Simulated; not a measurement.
Computed with DFT PBE, scalar-relativistic, plane waves, PAW. Settings: cutoff 420 eV, Γ-centred meshes spaced at most about 0.3 Å⁻¹, and about 0.25 Å⁻¹ or finer for metals (2π included), Gaussian smearing. No spin polarisation in the final relaxations.

Temperature and zero-point effects are left out.

Compare these two cells of RbB2Ru, each relaxed at this level.

1.

```xyz
4
Lattice="2.9162 0.0000 0.0000 0.0000 2.9162 0.0000 0.0000 0.0000 6.9404" Properties=species:S:1:pos:R:3 pbc="T T T"
Rb    0.0000    0.0000    3.4702
B     1.4581    1.4581    0.9482
B     1.4581    1.4581    5.9922
Ru    0.0000    0.0000    0.0000
```

2.

```xyz
4
Lattice="4.0097 0.0000 0.0000 0.0000 4.0097 0.0000 0.0000 0.0000 6.2765" Properties=species:S:1:pos:R:3 pbc="T T T"
Rb    2.0048    2.0048    3.1382
B     0.0000    2.0048    0.0000
B     2.0048    0.0000    0.0000
Ru    2.0048    2.0048    0.0000
```

Problem. Which would you expect to be lower, and how large is the difference?

Solution. Cell 1 is lower, by 227 meV/atom. Cell 1 has space group P4/mmm (No. 123), 14.8 Å³/atom and no gap on its mesh; cell 2 has space group P4/mmm (No. 123), 25.2 Å³/atom and no gap. Counting B atoms around Rb and Ru (those within 1.25 times the shortest such distance or 1.15 times the sum of covalent radii; the shortest distance is added where it is long for a bond), cell 1 has Rb 8, Ru 8 and cell 2 has Rb 8 from 3.7 Å, Ru 4. Cell 1 holds B–B pairs (shortest 1.90 Å); in cell 2 the shortest B–B distance is 2.84 Å. The denser one is the lower, and pressure would at first widen the difference. Even the lower one lies +0.69 eV/atom against the reference forms of the elements (uncorrected), so neither is stable at this level. In cell 1, Rb is surrounded by 4 Rb at 2.92 Å, 8 B at 3.26 Å and 2 Ru at 3.47 Å; B is surrounded by 1 B at 1.90 Å, 4 Ru at 2.27 Å, 4 B at 2.92 Å and 4 Rb at 3.26 Å; Ru has 8 B at 2.27 Å, 4 Ru at 2.92 Å and 2 Rb at 3.47 Å. In cell 2, around Rb lie 2 Ru at 3.14 Å, 8 B at 3.72 Å and 4 Rb at 4.01 Å; B has 2 Ru at 2.00 Å, 4 B at 2.84 Å and 4 Rb at 3.72 Å; Ru has 4 B at 2.00 Å and 2 Rb at 3.14 Å. Both come from invented guesses. A third cell relaxed alike, in Amm2, lies 0.31 eV/atom below the lower of the two.

Cells relaxed within their symmetry can be saddle points.

Timing: 3 of the runs behind this (PBE cell relaxation; inputs of 4 atoms) needed 61 s to 6.6 min of wall time each, on one thread of Arm Neoverse V2. Launch command: `dft run input.yaml --threads 1 --pin off --max-ram 2560MiB --backend cpu --events-out ev --progress --plain --runs-dir out`. The hosts were shared with other jobs. The program was a development build.
